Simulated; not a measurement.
Computed with DFT PBE, scalar-relativistic, plane waves, PAW. All cells share a 420 eV cutoff and Γ-centred k meshes spaced at most about 0.3 Å⁻¹ (about 0.25 or finer for metals, 2π included). No spin polarisation.

These are static total energies at zero pressure.

Question: Order these relaxed structures of Ta₃B₂N by energy, lowest first, with the energy over the lowest of them.
1.

```cif
data_structure
_symmetry_space_group_name_H-M 'R-3m:H'
_symmetry_Int_Tables_number 166
_cell_length_a 5.6035
_cell_length_b 5.6035
_cell_length_c 8.1560
_cell_angle_alpha 90.000
_cell_angle_beta 90.000
_cell_angle_gamma 120.000
_cell_volume 221.78
loop_
_atom_site_label
_atom_site_type_symbol
_atom_site_symmetry_multiplicity
_atom_site_Wyckoff_symbol
_atom_site_fract_x
_atom_site_fract_y
_atom_site_fract_z
_atom_site_occupancy
Ta1 Ta 9 d 0.83333 0.16667 0.16667 1
B1 B 6 c 0.33333 0.66667 0.27017 1
N1 N 3 a 0.00000 0.00000 0.00000 1
```

2.

```cif
data_structure
_symmetry_space_group_name_H-M 'P6/mmm'
_symmetry_Int_Tables_number 191
_cell_length_a 5.5247
_cell_length_b 5.5247
_cell_length_c 3.2956
_cell_angle_alpha 90.000
_cell_angle_beta 90.000
_cell_angle_gamma 120.000
_cell_volume 87.11
loop_
_atom_site_label
_atom_site_type_symbol
_atom_site_symmetry_multiplicity
_atom_site_Wyckoff_symbol
_atom_site_fract_x
_atom_site_fract_y
_atom_site_fract_z
_atom_site_occupancy
Ta1 Ta 3 f 0.50000 0.00000 0.00000 1
B1 B 2 d 0.33333 0.66667 0.50000 1
N1 N 1 a 0.00000 0.00000 0.00000 1
```

Answer: 1 (0 meV/atom), 2 (687 meV/atom). Forms: cell 1 R-3m; cell 2 P6/mmm. Counting B or N atoms around Ta (for each partner element, those within 1.25 times its shortest distance or 1.15 times the sum of covalent radii, where it is the nearest in units of that sum or under 1.3; a plus sign parts groups by distance over the sum of covalent radii): cell 1 has Ta 4+4; cell 2 has Ta 4+2. Cell 1 holds B–B pairs (shortest 1.69 Å); in cell 2 the shortest B–B distance is 3.19 Å. Both come from invented guesses.

Spin–orbit coupling, which can matter for Ta, is left out. Cells relaxed within their symmetry can be saddle points. Some types were kept out of the candidates beforehand, so the set may lack a known form.
